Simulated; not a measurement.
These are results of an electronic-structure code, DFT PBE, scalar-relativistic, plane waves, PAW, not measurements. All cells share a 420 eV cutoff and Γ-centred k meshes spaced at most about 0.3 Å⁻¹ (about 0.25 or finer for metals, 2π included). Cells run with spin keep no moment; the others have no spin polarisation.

Temperature and zero-point effects are left out.

Problem. Order these relaxed structures of B₂Ru₃ by energy, lowest first, with the energy over the lowest of them.
1.

```cif
data_structure
_symmetry_space_group_name_H-M 'P4/mmm'
_symmetry_Int_Tables_number 123
_cell_length_a 4.0273
_cell_length_b 4.0273
_cell_length_c 4.1086
_cell_angle_alpha 90.000
_cell_angle_beta 90.000
_cell_angle_gamma 90.000
_cell_volume 66.64
loop_
_atom_site_label
_atom_site_type_symbol
_atom_site_symmetry_multiplicity
_atom_site_Wyckoff_symbol
_atom_site_fract_x
_atom_site_fract_y
_atom_site_fract_z
_atom_site_occupancy
B1 B 2 e 0.00000 0.50000 0.50000 1
Ru1 Ru 2 f 0.00000 0.50000 0.00000 1
Ru2 Ru 1 b 0.00000 0.00000 0.50000 1
```

2.

```cif
data_structure
_symmetry_space_group_name_H-M 'P4/mmm'
_symmetry_Int_Tables_number 123
_cell_length_a 4.6698
_cell_length_b 4.6698
_cell_length_c 3.0543
_cell_angle_alpha 90.000
_cell_angle_beta 90.000
_cell_angle_gamma 90.000
_cell_volume 66.61
loop_
_atom_site_label
_atom_site_type_symbol
_atom_site_symmetry_multiplicity
_atom_site_Wyckoff_symbol
_atom_site_fract_x
_atom_site_fract_y
_atom_site_fract_z
_atom_site_occupancy
B1 B 2 h 0.50000 0.50000 0.24889 1
Ru1 Ru 1 a 0.00000 0.00000 0.00000 1
Ru2 Ru 2 f 0.00000 0.50000 0.00000 1
```

3.

```cif
data_structure
_symmetry_space_group_name_H-M 'P-3m1'
_symmetry_Int_Tables_number 164
_cell_length_a 2.9136
_cell_length_b 2.9136
_cell_length_c 7.5414
_cell_angle_alpha 90.000
_cell_angle_beta 90.000
_cell_angle_gamma 120.000
_cell_volume 55.44
loop_
_atom_site_label
_atom_site_type_symbol
_atom_site_symmetry_multiplicity
_atom_site_Wyckoff_symbol
_atom_site_fract_x
_atom_site_fract_y
_atom_site_fract_z
_atom_site_occupancy
B1 B 2 d 0.66667 0.33333 0.81159 1
Ru1 Ru 2 d 0.66667 0.33333 0.35849 1
Ru2 Ru 1 a 0.00000 0.00000 0.00000 1
```

4.

```cif
data_structure
_symmetry_space_group_name_H-M 'Pn-3m:1'
_symmetry_Int_Tables_number 224
_cell_length_a 5.1003
_cell_length_b 5.1003
_cell_length_c 5.1003
_cell_angle_alpha 90.000
_cell_angle_beta 90.000
_cell_angle_gamma 90.000
_cell_volume 132.68
loop_
_atom_site_label
_atom_site_type_symbol
_atom_site_symmetry_multiplicity
_atom_site_Wyckoff_symbol
_atom_site_fract_x
_atom_site_fract_y
_atom_site_fract_z
_atom_site_occupancy
B1 B 4 b 0.25000 0.25000 0.25000 1
Ru1 Ru 6 d 0.00000 0.50000 0.50000 1
```

Solution. 3 (0 meV/atom), 4 (480 meV/atom), 1 (603 meV/atom), 2 (994 meV/atom). Forms: cell 3 P-3m1; cell 4 Pn-3m; cell 1 P4/mmm; cell 2 P4/mmm. Counting B atoms around Ru (those within 1.25 times the shortest such distance or 1.15 times the sum of covalent radii, 1.27 where that leaves under three; a plus sign parts nearer from farther groups; the shortest distance is added where it exceeds 1.18 times the sum of covalent radii; a slash parts the counts of unlike sites): cell 3 has Ru 3/6; cell 4 has Ru 4; cell 1 has Ru 2/4; cell 2 has Ru 4/8+8 from 3.4 Å. Cell 2 holds B–B chains (shortest 1.52 Å) (bonds between like non-metal atoms; other contacts aren't counted). All come from invented guesses. Shaken at random and relaxed again, cell 3 came back.

Cells without such a test can be saddle points. Some structure types and database cells were kept out of the candidates from the start, so a known form may be missing.
